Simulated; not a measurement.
All numbers below come from DFT PBE, scalar-relativistic, plane waves, PAW. Settings: cutoff 420 eV, Γ-centred meshes spaced at most about 0.3 Å⁻¹, and about 0.25 Å⁻¹ or finer for metals (2π included), Gaussian smearing. No spin polarisation.

These are static total energies at zero pressure.

Two relaxed structures of SnP₄:

A.

```xyz
10
Lattice="5.8917 0.0000 0.0000 0.0000 4.8752 0.0000 -0.9316 0.0000 7.9781" Properties=species:S:1:pos:R:3 pbc="T T T"
Sn   -0.4658    2.4376    3.9891
Sn    0.0000    0.0000    0.0000
P     1.4299    3.4740    2.0479
P     3.1213    4.3311    3.1999
P     3.9960    1.0364    1.9412
P     2.3045    1.8935    0.7891
P     3.5302    1.4012    5.9303
P     1.8387    0.5441    4.7782
P     0.9641    3.8388    6.0369
P     2.6555    2.9817    7.1890
```

B.

```xyz
10
Lattice="4.4075 0.0000 0.0000 -1.2582 5.4200 0.0000 -1.8074 -2.3751 8.9381" Properties=species:S:1:pos:R:3 pbc="T T T"
Sn    1.6708    1.5844    7.1669
Sn   -0.3289    1.4605    1.7712
P     0.4572   -1.2800    8.7912
P     1.8325   -1.1439    7.0498
P     0.8586    4.4366    3.6729
P     0.4833   -1.3917    5.2652
P     0.8847    4.3249    0.1469
P    -0.4906    4.1888    1.8883
P    -0.8446    1.7850    5.3355
P     2.1865    1.2599    3.6026
```

**Question.** Which form is favoured at zero pressure, and by what margin per atom?

**Answer.** B is lower, by 37 meV/atom. A has space group P2_1/c (No. 14), 22.9 Å³/atom and no gap on its mesh; B has space group P-1 (No. 2), 21.4 Å³/atom and no gap. A and B both hold P–P nets. The denser one is the lower, and pressure would at first widen the difference. In A, Sn has 4 P at 2.86–2.90 Å and 2 P at 3.09 Å; P on its first site is surrounded by 2 P at 2.20–2.22 Å and 2 Sn at 2.86–2.90 Å; P on its second site is surrounded by 3 P at 2.20–2.31 Å and 1 Sn at 3.09 Å. In B, Sn has 3 P at 2.64–2.74 Å, 1 P at 2.91 Å and 2 P at 3.12–3.25 Å; P on its first site is surrounded by 2 P at 2.21–2.22 Å, 1 Sn at 2.67 Å and 1 Sn at 3.25 Å; P on its second site has 2 P at 2.22–2.25 Å, 1 Sn at 2.74 Å and 1 Sn at 2.91 Å; 2 more sites not described. Both come from invented guesses.

Cells relaxed within their symmetry can be saddle points.
